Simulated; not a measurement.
## N started on a Se site in wurtzite CdSe, 96 atoms, charge −1

All numbers come from an electronic-structure code (PAW, plane waves, no spin–orbit coupling) at the single k point (¼, ¼, ¼) without its symmetry partners. The atoms were relaxed with PBEsol in a fixed cell; other functionals are single points on those atoms unless said otherwise. The valence top and gap of the host come from its small cell on a dense mesh, with the band extrema sought between the mesh points, lined up by the mean potential, PBEsol gap 0.54 eV, HSE06 gap 1.61 eV. The charge correction uses an assumed dielectric constant of 9.5.

Cell: a = 12.907 Å, b = 14.903 Å, c = 14.042 Å, α = 90.00°, β = 90.00°, γ = 90.00°.

Nearest atoms after relaxation, from the placed atom (for vacancies from the middle of the vacant sites): Cd at 2.16 Å, Cd at 2.16 Å, Cd at 2.16 Å, Cd at 2.16 Å.

Chemical potentials μ are those of reference phases of the elements at zero temperature by the same functional (the usual solids, diamond for C, grey Sn, and the molecules H2, N2, O2, F2, Cl2, Br2 and S8).

```tsv
functional	E(defect) − E(host) − Σ nμ + q·E_VBM (eV)	monopole (eV)	alignment (eV)	formation energy at E_F = VBM (eV)	moment (μB)	wall time, shared host
PBEsol	3.44	0.15	0.00	3.59	0 (no spin)	27 s on NVIDIA GB300 (relaxation)
```

Question: Estimate the formation energy and moment that HSE06 gives on these atoms.

Answer: 4.61 eV at E_F = VBM (4.45 eV before the monopole term 0.15 eV and the alignment 0.01 eV), moment 0 (no spin).

HSE06 one-electron levels near the gap (the ten most localised at most), from the host's valence top, not corrected for the charge's images:

| level (eV) | spin | filling | atoms sharing it | element of the atom with most weight |
| --- | --- | --- | --- | --- |
| -0.23 | both | 2.00 | 48.0 | spread |
| -0.16 | both | 2.00 | 52.4 | spread |

All elements are taken at their own reference at once; growth conditions shift these energies, within the limits that competing phases set.

One k point and a cell of this size can leave errors of several tenths of an eV in such numbers.
